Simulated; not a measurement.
# What DFT gives for ThIr₅

```yaml
crystal:
  lattice:
    - [5.24551, 0.00000, 0.00000]
    - [-5.24551, 9.08550, 0.00000]
    - [0.00000, 0.00000, 4.30688]
  atoms:
    - { symbol: Th, position: [0.00000, 0.00000, 0.00000] }
    - { symbol: Th, position: [0.00000, 0.50000, 0.00000] }
    - { symbol: Ir, position: [0.50000, 0.00000, 0.50000] }
    - { symbol: Ir, position: [0.50000, 0.50000, 0.50000] }
    - { symbol: Ir, position: [0.50000, 0.25000, 0.50000] }
    - { symbol: Ir, position: [0.50000, 0.75000, 0.50000] }
    - { symbol: Ir, position: [0.00000, 0.25000, 0.50000] }
    - { symbol: Ir, position: [0.00000, 0.75000, 0.50000] }
    - { symbol: Ir, position: [0.33330, 0.33335, 0.00000] }
    - { symbol: Ir, position: [0.33330, 0.83335, 0.00000] }
    - { symbol: Ir, position: [0.66660, 0.16665, 0.00000] }
    - { symbol: Ir, position: [0.66660, 0.66665, 0.00000] }
```

Level: PBE, no spin polarisation; 420 eV; 8×4×8 Γ-centred mesh; gaussian occupations (width 0.265 eV); the program, fixed geometry.

(1) What do density and ELF say about some of the short contacts?

(2) Are the atoms at rest?

(3) What is the formation energy?

(4) What happens at the Fermi level?

Origin: a known structure type with other elements, at an estimated volume, so it need not be a known compound. Caveats: wide smearing.

## Answers

(1) Ir–Ir at 2.62 Å: least valence density 0.52 e/Å³ and ELF 0.36 there. Th–Ir at 3.03 Å: least valence density 0.31 e/Å³ and ELF 0.27 there. Both are smooth PAW fields, read partly inside the augmentation spheres.

(2) Nearly at rest: the largest force is 0.001 eV/Å.

(3) -0.39 eV an atom against the elements' usual phases (free molecules for gases, crystals otherwise, with no correction for O₂ or N₂), so it is bound against them; other compounds may still compete. Relaxing would lower it.

(4) It is a metal, with about 14 states/eV a cell as the mean within 0.25 eV of the Fermi level, mostly Ir d (81 %).

The run behind this (12 atoms in its input) took 4.7 min of wall time on one thread (processor not recorded). The program was a development build.
